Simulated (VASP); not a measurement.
A run of VASP 6.6.1 is set up as follows.

The input INCAR:

```
PREC = Accurate
ENCUT = 520
EDIFF = 1E-6
ISMEAR = 0
SIGMA = 0.1
LREAL = F
LASPH = T
NELM = 100
ALGO = Normal
ISIF = 2
LWAVE = F
LCHARG = T
GGA = PE
LELF = T
LVHAR = T
NBANDS = 26
```

The input KPOINTS:

```
Automatic mesh
0
Gamma
  6 6 4
```

POSCAR

```
Al2Cu
1.0
    4.1003469698      0.0000000000      0.0000000000
   -2.0501734849      3.5510046402      0.0000000000
    0.0000000000      0.0000000000      6.5918990957
Al Cu
4 2
Direct
    0.3333333333      0.6666666667      0.4500000000
    0.6666666667      0.3333333333      0.9500000000
    0.3333333333      0.6666666667      0.0500000000
    0.6666666667      0.3333333333      0.5500000000
    0.0000000000      0.0000000000      0.2500000000
    0.0000000000      0.0000000000      0.7500000000
```

Potentials or basis: VASP PAW PBE potentials, release 64 (Al, Cu).

Command:

```console
$ cat potpaw_PBE.64/Al/POTCAR potpaw_PBE.64/Cu/POTCAR > POTCAR
$ mpirun -np 1 vasp_std > vasp.out
```

Estimate the band gap on the k mesh.

none (metal or under the smearing width).

What does it give for the largest force?

0.382 eV/Å.

Predict the pressure.

5.6 GPa.

Forces on the atoms (eV/Å):
```
Al   0.000  0.000 -0.382
Al   0.000  0.000 -0.382
Al   0.000  0.000  0.382
Al   0.000  0.000  0.382
Cu   0.000  0.000  0.000
Cu   0.000  0.000  0.000
```

The PBE single point behind this (6 atoms in its input) took 44 s on one MPI rank of Intel Xeon 6975P-C (Granite Rapids). The host was shared, so the time is rough.
